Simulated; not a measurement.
# Sn4As3: a short molecular-dynamics run

A trajectory of Sn4As3, a defect cell with 7 atoms that was not relaxed first: 30 steps of 1 fs at constant energy, with velocities drawn for 1200 K.

Program: an electronic-structure code. Level of theory: DFT PBE, plane waves, PAW, scalar-relativistic, no spin polarisation. These are calculated values, not measurements.

## (1) The system as given

The cell holds 7 atoms (As3Sn4): a = 4.144 Å, b = 4.135 Å, c = 12.302 Å, α = 90.47°, β = 79.45°, γ = 120.39°.

Structure file:

```xyz
7
Lattice="0.7220 -4.0809 0.0145 -0.0168 2.1088 -3.5572 12.3011 -0.1105 -0.0065" Properties=species:S:1:pos:R:3 pbc="T T T"
As    0.8395   -1.9949   -3.4688
As    5.7970   -1.2121   -3.1807
Sn    7.6750   -0.7460   -0.4861
Sn   10.7712   -0.6589   -2.1620
Sn    2.2809   -1.9482   -0.9503
As    3.6426    0.5496   -1.8519
Sn    9.5129   -2.7294   -1.4791
```

## (2) The run

input.yaml reads:

```yaml
crystal:
  lattice:
    - [0.722035, -4.080928, 0.014518]
    - [-0.016835, 2.108796, -3.557209]
    - [12.30112, -0.110545, -0.006542]
  atoms:
    - { symbol: As, position: [0.994513, 0.979196, 0.011211] }
    - { symbol: As, position: [0.748623, 0.896431, 0.428543] }
    - { symbol: Sn, position: [0.236811, 0.136498, 0.610216] }
    - { symbol: Sn, position: [0.452642, 0.608058, 0.849894] }
    - { symbol: Sn, position: [0.612524, 0.269374, 0.149834] }
    - { symbol: As, position: [0.126501, 0.52059, 0.289404] }
    - { symbol: Sn, position: [0.865236, 0.417993, 0.72312] }
kpoints:
  mp_grid: { grid: [4, 4, 2] }
magnetization:
  spin_polarized: false
scf:
  occupations: { method: fermi_dirac, width: 0.05 }
  eigensolver: { kind: davidson }
  initial_density: { chi_scale: 0.3 }
hamiltonian:
  pseudopotentials: { kind: paw }
  xc: pbe
basis:
  ecutwfc: 420
md:
  timestep: 1.0
  n_steps: 30
  ensemble: nve
  temperature: 1200.0
  initial_velocities: maxwell_boltzmann
  seed: 678332
```

Run with:

```
$ dft run input.yaml --threads 2 --pin off --max-ram 2560MiB --backend cpu --events-out ev --progress --plain --runs-dir out
```

Standard output:

```text
Warning: md: disabling space-group detection — thermal motion breaks the input geometry's symmetry, so no spatial operation reduces the k-mesh or symmetrises the density; time reversal is kept, so that k and −k are solved as one point where they differ and the mesh holds both, and exact exchange and, on two spinor components, a DFT+U term hold to it where the run has them: on two components no moment then forms, and a state that bears one, which a typed moment (crystal.atoms[].spin; refused beside efield: under a hybrid functional) reaches, can lie lower, under hf by electronvolts; crystal.symmetry.detect: false (a key that needs symmetry detection or time reversal refuses this as the deck is read) with time_reversal: false beside it drops time reversal too
Warning: RAYON_NUM_THREADS=2 ignored (pool sized by the plan → 2); use --threads N
Engine: dft, aarch64-unknown-linux-gnu
Pseudopotentials: kind: paw
Pseudopotential: As, paw, valence charge 15, recommended cutoff 420 eV (normal), As.paw
Pseudopotential: Sn, paw, valence charge 14, recommended cutoff 420 eV (normal), Sn.paw
Functional definition: PBE
  parameter kappa = 0.804
  parameter beta = 0.06672455060314922
  exchange = pbe_x(kappa = kappa, mu = beta*pi^2/3)
  correlation = pbe_c(beta = beta)
Crystal: 7 atoms, lattice volume = 177.902 Å³
Basis set: ecut = 420 eV, 3439 PW (Γ), exchange–correlation on 60×60×180 points (8 copies of the dense FFT grid, shifted against one another)
Bands: 61, of which v1, the nominal top of the filled ones, is band 51 counted from 1 (50 counted from 0)
Symmetry: 1 space group operations
k-points: 20 of 32 (time reversal used)
Non-local potential: As, projectors of the file, l = 0: 2, l = 1: 2, l = 2: 3, l = 3: 1
Non-local potential: Sn, projectors of the file, l = 0: 2, l = 1: 2, l = 2: 2, l = 3: 2
PAW form: soft (Blöchl's): semilocal exchange-correlation on the pseudo side does not see the compensation charge
PAW one-centre angular grid: As, 590 points (default); XC on 64 Gauss nodes
PAW one-centre angular grid: Sn, 590 points (default); XC on 64 Gauss nodes
Initial density: superposition of atomic densities (chi_scale 0.3, normalization cell, long waves kept whole (reshape's long-wave potential 2.70 eV rms))
Initial wavefunctions: pseudopotential atomic-orbital guess
Functional: x = pbe(κ = 0.804, μ = 0.2195149727645171), c = pbe(β = 0.06672455060314922)
SCF iter   1: F=—  HF=-38691.292761 eV  |F-HF|=—  |Δ(HF+E_count)|=         —  Δρ=1.04e-1  dr2=4.37e2  ethr=1.00e-1  ⟨swp⟩=6.5  Hψ=3569  notcnv=0
preconditioner: auto → Kerker (q_TF=auto, 2.483 Å⁻¹)  [metal: Δε(μ)=0.014 eV  Ē_g=8.348 eV  σ=0.050 eV  W_gap=0.07  n_scr=48 (ndim 8)  ℏωp=15.3 eV  f_vac=0.000  D(μ)=4.99/eV (n_scr^D=42)]
SCF iter   2: F=—  HF=-38673.429414 eV  |F-HF|=—  |Δ(HF+E_count)|=    1.79e1  Δρ=5.79e-2  dr2=1.55e2  ethr=1.00e-1  ⟨swp⟩=3.9  Hψ=2510  notcnv=0  defer=9
iter 3 solved again at ethr=9.81e-3 eV; its pass at ethr=1.00e-1 eV (dr2=9.91e0 eV) is discarded
SCF iter   3: F=—  HF=-38664.151280 eV  |F-HF|=—  |Δ(HF+E_count)|=    9.28e0  Δρ=2.16e-2  dr2=9.56e0  ethr=9.81e-3  ⟨swp⟩=3.2  Hψ=5301  notcnv=0
SCF iter   4: F=—  HF=-38663.335940 eV  |F-HF|=—  |Δ(HF+E_count)|=   8.15e-1  Δρ=1.39e-2  dr2=1.98e0  ethr=9.47e-3  ⟨swp⟩=4.0  Hψ=2541  notcnv=0  defer=24
SCF iter   5: F=—  HF=-38663.138850 eV  |F-HF|=—  |Δ(HF+E_count)|=   1.97e-1  Δρ=5.57e-3  dr2=6.30e-2  ethr=1.96e-3  ⟨swp⟩=6.2  Hψ=3030  notcnv=0  defer=7
SCF iter   6: F=—  HF=-38663.121211 eV  |F-HF|=—  |Δ(HF+E_count)|=   1.76e-2  Δρ=3.27e-3  dr2=2.07e-2  ethr=6.24e-5  ⟨swp⟩=4.0  Hψ=3622  notcnv=0
SCF iter   7: F=—  HF=-38663.120241 eV  |F-HF|=—  |Δ(HF+E_count)|=   9.70e-4  Δρ=9.71e-4  dr2=9.45e-3  ethr=2.05e-5  ⟨swp⟩=4.2  Hψ=2982  notcnv=0  defer=3
SCF iter   8: F=—  HF=-38663.120505 eV  |F-HF|=—  |Δ(HF+E_count)|=   2.65e-4  Δρ=5.10e-4  dr2=1.42e-3  ethr=9.36e-6  ⟨swp⟩=3.0  Hψ=2461  notcnv=0
SCF iter   9: F=—  HF=-38663.120448 eV  |F-HF|=—  |Δ(HF+E_count)|=   5.77e-5  Δρ=2.30e-4  dr2=3.30e-4  ethr=1.41e-6  ⟨swp⟩=4.0  Hψ=2856  notcnv=0
SCF iter  10: F=—  HF=-38663.120452 eV  |F-HF|=—  |Δ(HF+E_count)|=   4.65e-6  Δρ=7.92e-5  dr2=4.05e-5  ethr=3.26e-7  ⟨swp⟩=3.0  Hψ=2578  notcnv=0
SCF iter  11: F=—  HF=-38663.120503 eV  |F-HF|=—  |Δ(HF+E_count)|=   5.07e-5  Δρ=3.68e-5  dr2=7.35e-6  ethr=4.01e-8  ⟨swp⟩=3.8  Hψ=2753  notcnv=0
SCF iter  12: F=—  HF=-38663.120504 eV  |F-HF|=—  |Δ(HF+E_count)|=   1.25e-6  Δρ=1.76e-5  dr2=1.78e-6  ethr=7.28e-9  ⟨swp⟩=3.0  Hψ=3028  notcnv=0
SCF iter  13: F=—  HF=-38663.120503 eV  |F-HF|=—  |Δ(HF+E_count)|=   6.60e-7  Δρ=8.78e-6  dr2=4.68e-7  ethr=1.76e-9  ⟨swp⟩=3.0  Hψ=2836  notcnv=0
SCF iter  14: F=—  HF=-38663.120503 eV  |F-HF|=—  |Δ(HF+E_count)|=   3.60e-8  Δρ=3.94e-6  dr2=9.09e-8  ethr=4.64e-10  ⟨swp⟩=3.0  Hψ=2612  notcnv=0
SCF iter  15: F=—  HF=-38663.120503 eV  |F-HF|=—  |Δ(HF+E_count)|=   2.91e-9  Δρ=2.06e-6  dr2=1.53e-8  ethr=9.00e-11  ⟨swp⟩=3.3  Hψ=2975  notcnv=0
SCF iter  16: F=-38663.120503 eV  HF=-38663.120503 eV  |F-HF|=2.41e-9  |Δ(HF+E_count)|=   1.22e-9  Δρ=7.37e-7  dr2=4.24e-9  ethr=1.51e-11  ⟨swp⟩=4.0  Hψ=3113  notcnv=0
SCF 1 converged in 16 iterations: F = -38663.120503 eV  dr2 = 4.24e-9
  Residual-converged pass: ⟨swp⟩=3.9  Hψ=2838  notcnv=0  max |occ|·‖R‖ = 1.7e-6 eV (tolerance 1.8e-6 eV)  dr2=4.20e-9  dr2_onsite=2.56e-10  max |Δocc| = 1.1e-9
md step     0: t =     0.00 fs  T =  1200.0 K  F+E_penalty+E_count = -38663.12050344 eV  E_kin = 0.930672 eV  conserved = -38662.18983145 eV  (16 SCF iters)
Initial density: handed on by an earlier stage of this run
Initial wavefunctions: those handed on with the density
iter 1 solved again at ethr=1.22e-5 eV; its pass at ethr=1.00e-1 eV (dr2=1.23e-2 eV) is discarded
SCF iter   1: F=—  HF=-38663.143127 eV  |F-HF|=—  |Δ(HF+E_count)|=         —  Δρ=3.98e-4  dr2=3.45e-4  ethr=1.22e-5  ⟨swp⟩=6.0  Hψ=6831  notcnv=0
preconditioner: auto → Kerker (q_TF=auto, 2.483 Å⁻¹)  [metal: Δε(μ)=0.077 eV  Ē_g=17.434 eV  σ=0.050 eV  W_gap=0.36  n_scr=48 (ndim 8)  ℏωp=23.5 eV  f_vac=0.003  D(μ)=2.28/eV (n_scr^D=4)]
SCF iter   2: F=—  HF=-38663.143036 eV  |F-HF|=—  |Δ(HF+E_count)|=   9.03e-5  Δρ=2.19e-4  dr2=1.30e-4  ethr=3.41e-7  ⟨swp⟩=3.0  Hψ=2342  notcnv=0
iter 3 solved again at ethr=5.63e-9 eV; its pass at ethr=1.29e-7 eV (dr2=5.68e-6 eV) is discarded
SCF iter   3: F=—  HF=-38663.143062 eV  |F-HF|=—  |Δ(HF+E_count)|=   2.61e-5  Δρ=3.87e-5  dr2=5.70e-6  ethr=5.63e-9  ⟨swp⟩=4.0  Hψ=6345  notcnv=0
SCF iter   4: F=—  HF=-38663.143059 eV  |F-HF|=—  |Δ(HF+E_count)|=   3.44e-6  Δρ=1.55e-5  dr2=2.08e-6  ethr=5.63e-9  ⟨swp⟩=3.0  Hψ=2556  notcnv=0
SCF iter   5: F=—  HF=-38663.143059 eV  |F-HF|=—  |Δ(HF+E_count)|=   3.09e-7  Δρ=6.22e-6  dr2=4.22e-7  ethr=2.06e-9  ⟨swp⟩=3.0  Hψ=2603  notcnv=0
SCF iter   6: F=—  HF=-38663.143059 eV  |F-HF|=—  |Δ(HF+E_count)|=   1.99e-8  Δρ=4.26e-6  dr2=9.12e-8  ethr=4.18e-10  ⟨swp⟩=4.0  Hψ=2608  notcnv=0
SCF iter   7: F=—  HF=-38663.143059 eV  |F-HF|=—  |Δ(HF+E_count)|=   5.60e-9  Δρ=2.33e-6  dr2=2.04e-8  ethr=9.03e-11  ⟨swp⟩=3.8  Hψ=2847  notcnv=0
```

## (3) The log goes on

Output, continued:

```text
SCF iter   8: F=-38663.143059 eV  HF=-38663.143059 eV  |F-HF|=3.13e-9  |Δ(HF+E_count)|=   4.40e-9  Δρ=8.36e-7  dr2=5.13e-9  ethr=2.02e-11  ⟨swp⟩=3.4  Hψ=2787  notcnv=0
SCF 2 converged in 8 iterations: F = -38663.143059 eV  dr2 = 5.13e-9
  Residual-converged pass: ⟨swp⟩=4.0  Hψ=3066  notcnv=0  max |occ|·‖R‖ = 1.6e-6 eV (tolerance 1.8e-6 eV)  dr2=4.86e-9  dr2_onsite=4.23e-10  max |Δocc| = 6.3e-11
md step     1: t =     1.00 fs  T =  1229.1 K  F+E_penalty+E_count = -38663.14305869 eV  E_kin = 0.953220 eV  conserved = -38662.18983875 eV  (8 SCF iters)
iter 1 solved again at ethr=1.26e-5 eV; its pass at ethr=1.00e-1 eV (dr2=1.28e-2 eV) is discarded
SCF iter   1: F=—  HF=-38663.167239 eV  |F-HF|=—  |Δ(HF+E_count)|=         —  Δρ=4.00e-4  dr2=3.59e-4  ethr=1.26e-5  ⟨swp⟩=6.1  Hψ=6810  notcnv=0
preconditioner: auto → Kerker (q_TF=auto, 2.483 Å⁻¹)  [metal: Δε(μ)=0.080 eV  Ē_g=17.432 eV  σ=0.050 eV  W_gap=0.38  n_scr=48 (ndim 8)  ℏωp=23.5 eV  f_vac=0.003  D(μ)=2.29/eV (n_scr^D=4)]
SCF iter   2: F=—  HF=-38663.167147 eV  |F-HF|=—  |Δ(HF+E_count)|=   9.20e-5  Δρ=2.20e-4  dr2=1.36e-4  ethr=3.55e-7  ⟨swp⟩=3.0  Hψ=2381  notcnv=0
iter 3 solved again at ethr=5.85e-9 eV; its pass at ethr=1.34e-7 eV (dr2=5.91e-6 eV) is discarded
SCF iter   3: F=—  HF=-38663.167174 eV  |F-HF|=—  |Δ(HF+E_count)|=   2.72e-5  Δρ=3.88e-5  dr2=5.87e-6  ethr=5.85e-9  ⟨swp⟩=4.0  Hψ=6306  notcnv=0
SCF iter   4: F=—  HF=-38663.167171 eV  |F-HF|=—  |Δ(HF+E_count)|=   3.25e-6  Δρ=1.51e-5  dr2=2.12e-6  ethr=5.81e-9  ⟨swp⟩=3.0  Hψ=2446  notcnv=0
SCF iter   5: F=—  HF=-38663.167170 eV  |F-HF|=—  |Δ(HF+E_count)|=   2.88e-7  Δρ=6.20e-6  dr2=4.05e-7  ethr=2.10e-9  ⟨swp⟩=3.0  Hψ=2486  notcnv=0
SCF iter   6: F=—  HF=-38663.167170 eV  |F-HF|=—  |Δ(HF+E_count)|=   1.34e-8  Δρ=4.55e-6  dr2=9.22e-8  ethr=4.01e-10  ⟨swp⟩=4.0  Hψ=2843  notcnv=0
SCF iter   7: F=—  HF=-38663.167170 eV  |F-HF|=—  |Δ(HF+E_count)|=   3.22e-9  Δρ=2.45e-6  dr2=2.30e-8  ethr=9.13e-11  ⟨swp⟩=3.7  Hψ=2836  notcnv=0
SCF iter   8: F=-38663.167170 eV  HF=-38663.167170 eV  |F-HF|=3.05e-9  |Δ(HF+E_count)|=   4.85e-9  Δρ=8.72e-7  dr2=4.98e-9  ethr=2.27e-11  ⟨swp⟩=3.1  Hψ=2733  notcnv=0
SCF 3 converged in 8 iterations: F = -38663.167170 eV  dr2 = 4.98e-9
  Residual-converged pass: ⟨swp⟩=4.0  Hψ=3114  notcnv=0  max |occ|·‖R‖ = 1.6e-6 eV (tolerance 1.8e-6 eV)  dr2=4.66e-9  dr2_onsite=4.04e-10  max |Δocc| = 5.6e-11
md step     2: t =     2.00 fs  T =  1260.2 K  F+E_penalty+E_count = -38663.16717036 eV  E_kin = 0.977324 eV  conserved = -38662.18984622 eV  (8 SCF iters)
[... from here on, the SCF cycles and remarks between the steps are left out ...]
md step     3: t =     3.00 fs  T =  1293.1 K  F+E_penalty+E_count = -38663.19271819 eV  E_kin = 1.002864 eV  conserved = -38662.18985381 eV  (8 SCF iters)
md step     4: t =     4.00 fs  T =  1327.7 K  F+E_penalty+E_count = -38663.21958033 eV  E_kin = 1.029719 eV  conserved = -38662.18986147 eV  (8 SCF iters)
md step     5: t =     5.00 fs  T =  1363.9 K  F+E_penalty+E_count = -38663.24763446 eV  E_kin = 1.057766 eV  conserved = -38662.18986889 eV  (2 SCF iters)
md step     6: t =     6.00 fs  T =  1401.4 K  F+E_penalty+E_count = -38663.27675903 eV  E_kin = 1.086883 eV  conserved = -38662.18987593 eV  (2 SCF iters)
md step     7: t =     7.00 fs  T =  1440.2 K  F+E_penalty+E_count = -38663.30683423 eV  E_kin = 1.116951 eV  conserved = -38662.18988275 eV  (3 SCF iters)
md step     8: t =     8.00 fs  T =  1480.0 K  F+E_penalty+E_count = -38663.33774295 eV  E_kin = 1.147853 eV  conserved = -38662.18988951 eV  (2 SCF iters)
md step     9: t =     9.00 fs  T =  1520.8 K  F+E_penalty+E_count = -38663.36937165 eV  E_kin = 1.179476 eV  conserved = -38662.18989582 eV  (2 SCF iters)
md step    10: t =    10.00 fs  T =  1562.4 K  F+E_penalty+E_count = -38663.40161111 eV  E_kin = 1.211709 eV  conserved = -38662.18990179 eV  (8 SCF iters)
md step    11: t =    11.00 fs  T =  1604.6 K  F+E_penalty+E_count = -38663.43435705 eV  E_kin = 1.244449 eV  conserved = -38662.18990756 eV  (4 SCF iters)
md step    12: t =    12.00 fs  T =  1647.3 K  F+E_penalty+E_count = -38663.46751069 eV  E_kin = 1.277598 eV  conserved = -38662.18991276 eV  (2 SCF iters)
md step    13: t =    13.00 fs  T =  1690.5 K  F+E_penalty+E_count = -38663.50097920 eV  E_kin = 1.311062 eV  conserved = -38662.18991736 eV  (3 SCF iters)
md step    14: t =    14.00 fs  T =  1733.9 K  F+E_penalty+E_count = -38663.53467605 eV  E_kin = 1.344755 eV  conserved = -38662.18992155 eV  (2 SCF iters)
md step    15: t =    15.00 fs  T =  1777.5 K  F+E_penalty+E_count = -38663.56852127 eV  E_kin = 1.378596 eV  conserved = -38662.18992518 eV  (3 SCF iters)
md step    16: t =    16.00 fs  T =  1821.3 K  F+E_penalty+E_count = -38663.60244158 eV  E_kin = 1.412513 eV  conserved = -38662.18992832 eV  (2 SCF iters)
md step    17: t =    17.00 fs  T =  1865.0 K  F+E_penalty+E_count = -38663.63637036 eV  E_kin = 1.446439 eV  conserved = -38662.18993133 eV  (3 SCF iters)
md step    18: t =    18.00 fs  T =  1908.7 K  F+E_penalty+E_count = -38663.67024756 eV  E_kin = 1.480314 eV  conserved = -38662.18993394 eV  (3 SCF iters)
md step    19: t =    19.00 fs  T =  1952.2 K  F+E_penalty+E_count = -38663.70401927 eV  E_kin = 1.514083 eV  conserved = -38662.18993610 eV  (2 SCF iters)
md step    20: t =    20.00 fs  T =  1995.6 K  F+E_penalty+E_count = -38663.73763709 eV  E_kin = 1.547699 eV  conserved = -38662.18993776 eV  (9 SCF iters)
md step    21: t =    21.00 fs  T =  2038.7 K  F+E_penalty+E_count = -38663.77105715 eV  E_kin = 1.581118 eV  conserved = -38662.18993933 eV  (3 SCF iters)
md step    22: t =    22.00 fs  T =  2081.5 K  F+E_penalty+E_count = -38663.80423883 eV  E_kin = 1.614298 eV  conserved = -38662.18994075 eV  (3 SCF iters)
md step    23: t =    23.00 fs  T =  2123.9 K  F+E_penalty+E_count = -38663.83714329 eV  E_kin = 1.647201 eV  conserved = -38662.18994230 eV  (3 SCF iters)
md step    24: t =    24.00 fs  T =  2165.9 K  F+E_penalty+E_count = -38663.86973175 eV  E_kin = 1.679788 eV  conserved = -38662.18994405 eV  (2 SCF iters)
md step    25: t =    25.00 fs  T =  2207.5 K  F+E_penalty+E_count = -38663.90196398 eV  E_kin = 1.712018 eV  conserved = -38662.18994592 eV  (3 SCF iters)
md step    26: t =    26.00 fs  T =  2248.5 K  F+E_penalty+E_count = -38663.93379687 eV  E_kin = 1.743849 eV  conserved = -38662.18994817 eV  (2 SCF iters)
md step    27: t =    27.00 fs  T =  2289.0 K  F+E_penalty+E_count = -38663.96518339 eV  E_kin = 1.775232 eV  conserved = -38662.18995092 eV  (4 SCF iters)
md step    28: t =    28.00 fs  T =  2328.8 K  F+E_penalty+E_count = -38663.99607204 eV  E_kin = 1.806118 eV  conserved = -38662.18995425 eV  (3 SCF iters)
md step    29: t =    29.00 fs  T =  2367.9 K  F+E_penalty+E_count = -38664.02640678 eV  E_kin = 1.836449 eV  conserved = -38662.18995777 eV  (3 SCF iters)
iter 1 solved again at ethr=2.48e-5 eV; its pass at ethr=1.00e-1 eV (dr2=2.50e-2 eV) is discarded
SCF iter   1: F=—  HF=-38664.056418 eV  |F-HF|=—  |Δ(HF+E_count)|=         —  Δρ=5.84e-4  dr2=2.56e-3  ethr=2.48e-5  ⟨swp⟩=6.2  Hψ=6860  notcnv=0
preconditioner: auto → Kerker (q_TF=auto, 2.483 Å⁻¹)  [metal: Δε(μ)=0.042 eV  Ē_g=17.389 eV  σ=0.050 eV  W_gap=0.21  n_scr=48 (ndim 8)  ℏωp=23.5 eV  f_vac=0.002  D(μ)=3.45/eV (n_scr^D=18)]
SCF iter   2: F=—  HF=-38664.056171 eV  |F-HF|=—  |Δ(HF+E_count)|=   2.47e-4  Δρ=3.15e-4  dr2=9.34e-4  ethr=2.53e-6  ⟨swp⟩=2.0  Hψ=2243  notcnv=0
iter 3 solved again at ethr=3.14e-8 eV; its pass at ethr=9.25e-7 eV (dr2=3.17e-5 eV) is discarded
SCF iter   3: F=—  HF=-38664.056136 eV  |F-HF|=—  |Δ(HF+E_count)|=   3.49e-5  Δρ=6.84e-5  dr2=2.76e-5  ethr=3.14e-8  ⟨swp⟩=4.1  Hψ=5908  notcnv=0
eigensolver tolerance schedule: the retry pair's looser diagonalisation over-reported the residual by 0.15 of it (diagonalisation noise at 0.16 of the residual, at the tolerance the schedule requests for it); recorded, not acted on — ethr = c·dr2/N_el stays at c = 1.0e-1
SCF iter   4: F=—  HF=-38664.056129 eV  |F-HF|=—  |Δ(HF+E_count)|=   7.22e-6  Δρ=3.66e-5  dr2=7.91e-6  ethr=2.73e-8  ⟨swp⟩=3.0  Hψ=2531  notcnv=0
SCF iter   5: F=—  HF=-38664.056128 eV  |F-HF|=—  |Δ(HF+E_count)|=   1.05e-6  Δρ=1.10e-5  dr2=1.78e-6  ethr=7.83e-9  ⟨swp⟩=3.2  Hψ=2388  notcnv=0
SCF iter   6: F=—  HF=-38664.056128 eV  |F-HF|=—  |Δ(HF+E_count)|=   6.75e-8  Δρ=7.02e-6  dr2=2.96e-7  ethr=1.76e-9  ⟨swp⟩=3.8  Hψ=2503  notcnv=0
SCF iter   7: F=—  HF=-38664.056128 eV  |F-HF|=—  |Δ(HF+E_count)|=   1.33e-8  Δρ=2.74e-6  dr2=3.27e-8  ethr=2.93e-10  ⟨swp⟩=3.5  Hψ=2507  notcnv=0
SCF iter   8: F=-38664.056128 eV  HF=-38664.056128 eV  |F-HF|=1.56e-9  |Δ(HF+E_count)|=   5.73e-9  Δρ=1.07e-6  dr2=3.87e-9  ethr=3.24e-11  ⟨swp⟩=4.0  Hψ=3327  notcnv=0
SCF 31 converged in 8 iterations: F = -38664.056128 eV  dr2 = 3.87e-9
  Residual-converged pass: ⟨swp⟩=3.8  Hψ=2911  notcnv=0  max |occ|·‖R‖ = 1.7e-6 eV (tolerance 1.8e-6 eV)  dr2=3.76e-9  dr2_onsite=8.65e-10  max |Δocc| = 8.2e-11
md step    30: t =    30.00 fs  T =  2406.2 K  F+E_penalty+E_count = -38664.05612753 eV  E_kin = 1.866166 eV  conserved = -38662.18996158 eV  (8 SCF iters)
SCF converged after 8 iterations
Free energy (F): -38664.056128 eV
Harris-Foulkes:  -38664.056128 eV  (|F-HF|=1.56e-9)
Internal energy: -38664.028820 eV  (E = F + TS)
E sigma→0 (E₀):  -38664.042474 eV
Entropy (-TS):   -0.027308 eV (-3.901 meV/atom)
Fermi energy:    10.018063 eV
--- Per-component energies (eV) ---
  E_band       = -1069.624858
  E_kinetic    = 1055.260638
  E_local      = -8794.171197  (includes V_loc(G=0)·N_el)
  E_nonlocal   = -2140.991191
  E_hartree    = 5078.272831
  E_xc         = -1767.590558
  E_vxc        = -621.593816  (∫ρ·V_xc dr)
  E_paw        = -22050.633176  (= ΣΔE_a)
  E_vpaw       = -724.673349  (= ΣTr[D̂ρ^β])
  E_aug_tail   = 0.000022  (compensation charges beyond the density's cutoff)
  E_ewald      = -10044.176190
  E_smearing   = -0.027308  (= −TS)
  E_closure    = 0.000000  (closes the sum)
  Σ components = -38664.056128   (vs F -38664.056128, Δ=0.00e0)
--- Forces (eV/Å), atoms counted from 1 ---
  atom   1  As     0.13760608    -0.37148886     0.42763344
  atom   2  As    -0.42009178    -0.55922471    -0.09514505
  atom   3  Sn    -1.61498962    -0.82542650    -0.47158799
  atom   4  Sn     1.23592266     0.35624816    -0.59644304
  atom   5  Sn    -0.61410874     1.00249732     0.01267561
  atom   6  As     1.49483258     0.00305841    -0.09412297
  atom   7  Sn    -0.21911753     0.39436176     0.81699684
  max |Σ_I F_I| component: 5.36e-5 eV/Å
--- MD trajectory: 30 steps, t = 0.0 → 30.0 fs ---
  final state: T = 2406.2 K   F+E_penalty+E_count = -38664.05612753 eV   E_kin = 1.866166 eV
  conserved energy: peak-to-peak 1.301e-4 eV (1.859e-5 eV/atom) over 30.0 fs
```

It took 4.2 min on 2 threads of an Arm CPU, shared host; peak memory 0.57 GiB.

(Continued in part 2 of 2.)
